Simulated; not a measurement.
Level of theory: DFT PBE, scalar-relativistic, plane waves, PAW. Each cell gets a short relaxation within its symmetry: 420 eV, a coarse mesh through Γ, smearing of 0.15 eV, at most 16 steps to 0.08 eV/Å and 0.8 GPa. No spin polarisation. Energies are free energies per atom, good to about 0.1 eV/atom between metallic cells, end volumes are rough, and groups of ends are read at 0.1 Å.

The elements of In3B2H3 can be put on the sites of a database cell of Ti3In3Rh2 (P-62m (No. 189)) in more than one way. Two unrelaxed cells with guessed sizes:

First order: H on the Ti sites, In on the In sites and B on the Rh sites.

Space group P-62m (No. 189). a = 6.722 Å, b = 6.722 Å, c = 2.838 Å, α = 90.00°, β = 90.00°, γ = 120.00°
| atom | site | symmetry | x | y | z |
| --- | --- | --- | --- | --- | --- |
| In | 3f | m2m | 0.7633 | 0.0000 | 0.0000 |
| B | 2c | -6.. | 0.3333 | 0.6667 | 0.0000 |
| H | 3g | m2m | 0.4189 | 0.0000 | 0.5000 |

Second order: In on the Ti sites, H on the In sites and B on the Rh sites.

Space group P-62m (No. 189). a = 6.722 Å, b = 6.722 Å, c = 2.838 Å, α = 90.00°, β = 90.00°, γ = 120.00°
| atom | site | symmetry | x | y | z |
| --- | --- | --- | --- | --- | --- |
| In | 3g | m2m | 0.4189 | 0.0000 | 0.5000 |
| B | 2c | -6.. | 0.3333 | 0.6667 | 0.0000 |
| H | 3f | m2m | 0.7633 | 0.0000 | 0.0000 |

**Question.** Which order of the elements ends lower, and by how much?

**Answer.** The second ends lower, by about 0.35 eV/atom. Both keep their space group. The first ends at 14.7 Å³/atom with a = 6.497 Å, c = 3.227 Å. Around In lie 2 H at 2.22 Å and 2 B at 2.31 Å; B has 3 In at 2.31 Å and 6 H at 2.48 Å; around H lie 2 In at 2.22 Å and 4 B at 2.48 Å. The second ends at 13.0 Å³/atom with a = 5.975 Å, c = 3.363 Å. In is surrounded by 2 H at 2.25 Å and 4 B at 2.67 Å; around B lie 3 H at 1.76 Å; around H lie 2 B at 1.76 Å and 2 In at 2.25 Å. The lowest end of the whole screen lies 0.27 eV/atom under the better of the two.

With hydrogen, zero-point motion can shift such differences by 10 meV/atom or more. Both are trial structures, held by their symmetry.

Of two of the runs behind this (PBE cell relaxation; inputs of 8 atoms), the shorter took 22 s of wall time and the longer 50 s, on one thread of Intel Xeon at 2.7 GHz. Launch command: `dft run input.yaml --threads 1 --pin off --max-ram 2560MiB --backend cpu --events-out ev --progress --plain --runs-dir out`. The hosts were shared, so the times are rough. The program was a development build.
